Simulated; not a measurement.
TaC: all-electron results

```
Ta C
1.0
     0.00000    2.41472    2.41472
     2.41472    0.00000    2.41472
     2.41472    2.41472    0.00000
Ta C
1 1
Direct
  0.00000 0.00000 0.00000
  0.25000 0.25000 0.25000
```

Atoms are numbered in the order listed.

The conventional cell has a = 4.829 Å, b = 4.829 Å, c = 4.829 Å, α = 90.00°, β = 90.00°, γ = 90.00°. Around Ta (atom 1) lie 4 C at 2.09 Å. C (atom 2) has 4 Ta at 2.09 Å as nearest neighbours.

The cell was built from the zincblende type and relaxed in the same program, and has space group F-43m; it needn't be a known or the stable phase.

Spin polarisation is left out, and whether a magnetic state lies lower isn't shown here.

Spin–orbit coupling is left out, though it moves levels of the heavy atoms by tenths of an eV or more.

Levels of theory: DFT, PBE, all-electron LAPW, scalar-relativistic; DFT, PBE, PAW with the program's default frozen-core files, scalar-relativistic.

For LAPW: a Γ-centred 12×12×12 k mesh, Fermi–Dirac smearing of 0.03 eV, basis error target 1 meV/atom, no spin polarisation. PAW takes a cutoff of 420 eV at this cell. The runs share mesh, smearing and spin set-up. Values come from LAPW unless marked.

```yaml
Band_gap: "none: with an odd electron count and no spin polarisation the bands can't all be full, a metal in this set-up (spin order or a larger cell could open a gap)"
Volume_per_atom: 95.0 bohr³
```

(1) Predict this quantity. Pressure at this cell.

(2) Löwdin charges (with 0.08 e of the cell spilling out of the atomic basis, so their sizes and signs hang on that basis): what does the calculation give?

(3) Give the computed value. Density of states at the Fermi level (0.2 eV bin).

(4) Give the computed value. Bader charges (from the PAW run).

Answers

(1) -0.11 GPa.

(2) Ta1 0.91, C2 -0.83 e.

(3) 0.75 states/eV per cell.

(4) Ta1 +1.82, C2 -1.82 e.

Time and hardware: of two timed runs behind this (inputs of 2 atoms), the shorter took 33 s of wall time and the longer 48 s, on one thread (processor not recorded). The program was a development build.
